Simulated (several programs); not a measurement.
# Many methods on one cell: Al₂SbP (ordering on wurtzite)

Al₂SbP, ordered on the wurtzite lattice (P3m1) with 4 atoms a cell, relaxed with r2SCAN in the unnamed code, was computed with several methods. It is trigonal, P3m1 (No. 156); conventional cell a = 4.104 Å, c = 6.784 Å, 24.74 Å³ an atom. P is surrounded by 4 Al at 2.38–2.47 Å; Sb is surrounded by 4 Al at 2.59–2.66 Å; Al is surrounded by 1 P at 2.38 Å and 3 Sb at 2.59 Å; Al is surrounded by 3 P at 2.47 Å and 1 Sb at 2.66 Å. These are computed values for a spin-unpolarised cell that may be hypothetical; none is a measurement.

```cif
data_structure
_symmetry_space_group_name_H-M 'P3m1'
_symmetry_Int_Tables_number 156
_cell_length_a 4.1041
_cell_length_b 4.1041
_cell_length_c 6.7836
_cell_angle_alpha 90.000
_cell_angle_beta 90.000
_cell_angle_gamma 120.000
_cell_volume 98.95
loop_
_atom_site_label
_atom_site_type_symbol
_atom_site_symmetry_multiplicity
_atom_site_Wyckoff_symbol
_atom_site_fract_x
_atom_site_fract_y
_atom_site_fract_z
_atom_site_occupancy
P1 P 1 c 0.66667 0.33333 0.00153 1
Sb1 Sb 1 b 0.33333 0.66667 0.49557 1
Al1 Al 1 c 0.66667 0.33333 0.65020 1
Al2 Al 1 b 0.33333 0.66667 0.10271 1
```

Gaps and times are for a single point on this cell; volume and bulk modulus come from each method's own relaxation or energy curve at fixed shape, which is too stiff where a cell has free coordinates or axes. Times are rough, from shared hosts (Arm Neoverse V1; Arm Neoverse V2). A dagger marks a closed or tiny gap in a crystal that DFT finds insulating: a failure of the method or a wrong SCF state. A double dagger marks a value from a curve with shape and coordinates held. PM7 (MOPAC), GFN1-xTB (tblite) treat a cluster of cells at its zone centre, which samples few k points: where these miss a band edge, the gap comes out too large for that reason alone. Gaps from k meshes are read at a limited set of points (mesh, symmetry points, PBE's band edges), so each method's own least gap may be somewhat smaller. xTB and the PM methods were fitted mostly to molecules, and can miss a solid's gap by electronvolts. Minimal bases can be far off for gaps. Times of the plane-wave ladder aren't listed, since it ran on unlike processors and cards. GLLB-SC's gap includes the derivative discontinuity. G0W0 is at finite bands, cutoff and mesh. d marks a direct gap, i an indirect one (no mark: not told apart), a dash a value that wasn't computed or didn't pass its checks.

```tsv
method	kind	gap (eV)	own volume (Å³/atom)	bulk modulus (GPa)	atoms computed	processor time
light PBE (260 eV and a coarse mesh)	light plane-wave	0.31 d	–	–	4	1.8 s
GFN1-xTB (tblite)	tight binding	0.00†	24.01‡	70‡	cluster	–
PBE/SZV (CP2K)	small basis	0.76 d	26.07‡	65‡	4	–
PBE	semilocal	0.33 d	25.19	63‡	4	–
PBE/DZVP (CP2K)	small basis	0.26 d	25.33‡	62‡	4	–
PBE/single zeta (GPAW)	small basis	0.31 d	–	–	4	–
r2SCAN	semilocal	0.75 d	24.74	70‡	4	–
GLLB-SC (GPAW)	model potential	1.16	–	–	4	–
PM7 (MOPAC)	semi-empirical	4.62	–	–	cluster	–
G0W0@r2SCAN (140 eV screening cutoff)	many-body	1.26	–	–	4	–
G0W0@PBE (140 eV screening cutoff)	many-body	1.08	–	–	4	–
```

Against r2SCAN (0.75 eV) and with closed or daggered gaps left aside, the nearest gap at the points sampled is that of PBE/SZV (CP2K) (+0.01 eV) and the farthest that of PM7 (MOPAC) (+3.87 eV). r2SCAN is only a yardstick of convenience: semilocal gaps usually lie below measured ones, which GLLB-SC and hybrids aim to mend.

Volumes against r2SCAN's: PBE +1.8 %.

Runs without a result: GFN2-xTB (tblite) (single point).

No spin-orbit coupling is included; it can move band edges with weight on the heavy atoms by tenths of an eV.
